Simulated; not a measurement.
Level of theory: DFT PBE, scalar-relativistic, plane waves, PAW. Settings: cutoff 420 eV, Γ-centred meshes spaced at most about 0.3 Å⁻¹, and about 0.25 Å⁻¹ or finer for metals (2π included), Gaussian smearing. No spin polarisation.

Temperature and zero-point effects are left out.

Two relaxed structures of ScSbTe4:

A.

```cif
data_structure
_symmetry_space_group_name_H-M 'F-43m'
_symmetry_Int_Tables_number 216
_cell_length_a 8.9002
_cell_length_b 8.9002
_cell_length_c 8.9002
_cell_angle_alpha 90.000
_cell_angle_beta 90.000
_cell_angle_gamma 90.000
_cell_volume 705.03
loop_
_atom_site_label
_atom_site_type_symbol
_atom_site_symmetry_multiplicity
_atom_site_Wyckoff_symbol
_atom_site_fract_x
_atom_site_fract_y
_atom_site_fract_z
_atom_site_occupancy
Sc1 Sc 4 c 0.25000 0.25000 0.25000 1
Sb1 Sb 4 a 0.00000 0.00000 0.00000 1
Te1 Te 16 e 0.87521 0.37521 0.12479 1
```

B.

```cif
data_structure
_symmetry_space_group_name_H-M 'P-6m2'
_symmetry_Int_Tables_number 187
_cell_length_a 6.1243
_cell_length_b 6.1243
_cell_length_c 5.5123
_cell_angle_alpha 90.000
_cell_angle_beta 90.000
_cell_angle_gamma 120.000
_cell_volume 179.05
loop_
_atom_site_label
_atom_site_type_symbol
_atom_site_symmetry_multiplicity
_atom_site_Wyckoff_symbol
_atom_site_fract_x
_atom_site_fract_y
_atom_site_fract_z
_atom_site_occupancy
Sc1 Sc 1 e 0.66667 0.33333 0.00000 1
Sb1 Sb 1 a 0.00000 0.00000 0.00000 1
Te1 Te 1 c 0.33333 0.66667 0.00000 1
Te2 Te 3 k 0.50204 0.49796 0.50000 1
```

**Question.** Which is lower in energy, and by how much?

**Answer.** B is lower, by 245 meV/atom. A has space group F-43m (No. 216), 29.4 Å³/atom and no gap on its mesh; B has space group P-6m2 (No. 187), 29.8 Å³/atom and no gap. Counting Sb or Te atoms around Sc (for each partner element, those within 1.25 times its shortest distance or 1.15 times the sum of covalent radii, where it is the nearest in units of that sum or under 1.3; the shortest distance is added where it exceeds 1.18 times the sum of covalent radii), A has Sc 16 from 3.7 Å and B has Sc 12. B holds Te–Te nets (shortest 3.02 Å); in A the shortest Te–Te distance is 3.14 Å, near bonding range too. Even the lower one lies +0.11 eV/atom against the reference forms of the elements (uncorrected), so neither is stable at this level. In A, Sc has 12 Te at 3.69 Å and 4 Sb at 3.85 Å; around Sb lie 12 Te at 3.69 Å and 4 Sc at 3.85 Å; around Te lie 6 Te at 3.14–3.15 Å, 3 Sc at 3.69 Å and 3 Sb at 3.69 Å. In B, Sc has 6 Te at 3.26 Å, 3 Sb at 3.54 Å and 3 Te at 3.54 Å; Sb is surrounded by 3 Sc at 3.54 Å and 3 Te at 3.54 Å; Te on a site of symmetry -6m2 is surrounded by 6 Te at 3.29 Å, 3 Sb at 3.54 Å and 3 Sc at 3.54 Å; 1 more site not described. Both come from invented guesses. The lowest form computed isn't among them: it has space group P4/mmm (No. 123), 31.9 Å³/atom and lies 0.45 eV/atom below the best shown.

These runs have no spin–orbit coupling, which can matter for Sb and Te. Cells relaxed within their symmetry can be saddle points. Some structure types and database cells were kept out of the candidates from the start, so a known form may be missing.
